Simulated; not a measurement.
# Band table of LaSb

```xyz
2
Lattice="0.0000 3.2754 3.2754 3.2754 0.0000 3.2754 3.2754 3.2754 0.0000" Properties=species:S:1:pos:R:3 pbc="T T T"
La    0.0000    0.0000    0.0000
Sb    3.2754    3.2754    3.2754
```

The cell comes from a relaxation on PAW files under the same functional, begun from a database entry that needn't be the ground state.

Computed with an electronic-structure code; functional PBE, scalar-relativistic. Settings: a Γ-centred 11×11×11 k mesh, Fermi–Dirac smearing of 0.05 eV, no spin polarisation. Methods: LAPW: all electrons, basis error target 0.5 meV/atom.

Spin–orbit coupling is left out, which matters for the heavy atoms.

Path points, in fractions of the reciprocal vectors: Γ (0.000, 0.000, 0.000), X (0.500, 0.000, 0.500), U (0.625, 0.250, 0.625), K (0.375, 0.375, 0.750), L (0.500, 0.500, 0.500), W (0.500, 0.250, 0.750). The distance column jumps between branches of the path. Levels in eV from the Fermi level; bands 20 to 30, counted from the lowest band of the run. The gap is zero, the pressure -0.02 GPa.

```
# k(1/Å) point b20 b21 b22 b23 b24 b25 b26 b27 b28 b29 b30
0.000 Γ -16.24 -16.24 -16.24 -8.89 0.17 0.17 0.17 1.27 1.27 1.27 1.85
0.137 - -16.25 -16.24 -16.24 -8.82 -0.37 0.05 0.05 1.13 1.44 1.44 1.91
0.274 - -16.29 -16.25 -16.25 -8.65 -1.24 -0.16 -0.16 0.83 1.72 1.72 1.95
0.411 - -16.33 -16.27 -16.27 -8.44 -1.89 -0.30 -0.30 0.50 1.91 1.91 1.97
0.548 - -16.38 -16.29 -16.29 -8.31 -2.15 -0.37 -0.37 0.21 1.98 2.00 2.00
0.685 - -16.42 -16.31 -16.31 -8.28 -2.02 -0.36 -0.36 -0.02 1.99 2.03 2.04
0.822 - -16.45 -16.32 -16.32 -8.31 -1.70 -0.33 -0.33 -0.16 2.00 2.02 2.06
0.959 X -16.46 -16.32 -16.32 -8.33 -1.53 -0.32 -0.32 -0.21 2.00 2.02 2.07
1.008 - -16.45 -16.33 -16.32 -8.32 -1.53 -0.47 -0.34 -0.07 2.00 2.02 2.07
1.056 - -16.45 -16.33 -16.32 -8.31 -1.53 -0.68 -0.40 0.10 1.99 2.02 2.07
1.104 - -16.45 -16.34 -16.32 -8.28 -1.53 -0.90 -0.50 0.27 1.99 2.02 2.06
1.153 - -16.44 -16.35 -16.31 -8.24 -1.52 -1.13 -0.62 0.44 1.99 2.01 2.06
1.201 - -16.44 -16.36 -16.31 -8.19 -1.52 -1.37 -0.75 0.62 1.98 2.00 2.06
1.250 - -16.43 -16.38 -16.30 -8.14 -1.60 -1.51 -0.88 0.81 1.97 1.98 2.06
1.298 U -16.42 -16.39 -16.29 -8.08 -1.83 -1.50 -1.01 1.01 1.96 1.97 2.05
1.886 K -16.42 -16.39 -16.29 -8.08 -1.83 -1.50 -1.01 1.01 1.96 1.97 2.05
2.031 - -16.43 -16.38 -16.27 -7.94 -2.36 -1.43 -1.32 1.57 1.89 1.91 2.04
2.176 - -16.45 -16.35 -16.25 -7.92 -2.59 -1.47 -1.28 1.78 1.84 1.87 2.03
2.322 - -16.43 -16.31 -16.24 -8.06 -2.42 -1.41 -1.05 1.64 1.74 1.94 2.02
2.467 - -16.38 -16.28 -16.23 -8.32 -1.89 -1.14 -0.72 1.48 1.58 1.90 2.01
2.612 - -16.31 -16.26 -16.23 -8.60 -1.13 -0.68 -0.34 1.35 1.43 1.72 2.00
2.758 - -16.26 -16.24 -16.24 -8.81 -0.29 -0.14 0.01 1.28 1.31 1.44 1.92
2.903 Γ -16.24 -16.24 -16.24 -8.89 0.17 0.17 0.17 1.27 1.27 1.27 1.85
3.022 - -16.25 -16.24 -16.24 -8.84 -0.13 -0.01 -0.01 1.29 1.33 1.33 1.90
3.140 - -16.30 -16.24 -16.24 -8.69 -0.77 -0.39 -0.39 1.31 1.47 1.47 2.00
3.259 - -16.36 -16.24 -16.24 -8.46 -1.47 -0.79 -0.79 1.35 1.65 1.65 2.07
3.378 - -16.43 -16.24 -16.24 -8.20 -2.13 -1.14 -1.14 1.44 1.80 1.80 2.09
3.496 - -16.48 -16.24 -16.24 -7.94 -2.67 -1.40 -1.40 1.57 1.89 1.89 2.10
3.615 - -16.52 -16.24 -16.24 -7.74 -3.04 -1.56 -1.56 1.69 1.93 1.93 2.11
3.734 L -16.54 -16.24 -16.24 -7.66 -3.17 -1.61 -1.61 1.74 1.94 1.94 2.11
3.830 - -16.53 -16.25 -16.24 -7.68 -3.12 -1.59 -1.59 1.74 1.93 1.94 2.10
3.927 - -16.52 -16.27 -16.25 -7.74 -2.97 -1.56 -1.53 1.72 1.89 1.94 2.09
4.024 - -16.50 -16.30 -16.26 -7.83 -2.74 -1.51 -1.44 1.70 1.83 1.96 2.07
4.121 - -16.47 -16.33 -16.28 -7.91 -2.46 -1.46 -1.35 1.67 1.75 1.99 2.05
4.218 - -16.44 -16.36 -16.30 -7.99 -2.15 -1.42 -1.31 1.65 1.68 2.01 2.04
4.315 - -16.41 -16.38 -16.32 -8.05 -1.88 -1.40 -1.34 1.65 1.65 2.03 2.04
4.412 W -16.39 -16.39 -16.33 -8.07 -1.73 -1.39 -1.39 1.64 1.64 2.04 2.04
4.480 - -16.40 -16.38 -16.33 -8.08 -1.68 -1.45 -1.32 1.45 1.78 2.03 2.05
4.549 - -16.42 -16.36 -16.33 -8.12 -1.52 -1.49 -1.21 1.20 1.87 2.03 2.05
4.617 - -16.43 -16.35 -16.33 -8.17 -1.51 -1.27 -1.08 0.92 1.93 2.02 2.06
4.686 - -16.44 -16.34 -16.33 -8.23 -1.52 -0.96 -0.92 0.61 1.97 2.02 2.06
4.754 - -16.45 -16.33 -16.33 -8.28 -1.53 -0.73 -0.65 0.31 1.99 2.02 2.06
4.823 - -16.45 -16.33 -16.33 -8.32 -1.53 -0.52 -0.41 0.02 2.00 2.02 2.07
4.891 X -16.46 -16.32 -16.32 -8.33 -1.53 -0.32 -0.32 -0.21 2.00 2.02 2.07
```

The run behind this (2 atoms in its input) took 22 s of wall time on one thread of Arm Neoverse V2, with a peak memory of 0.39 GiB. Launch command: `dft run input.yaml --threads 1 --pin off --max-ram 2048MiB --backend cpu --events-out ev --progress --plain --runs-dir out`. The host was shared with other jobs. The program was a development build.
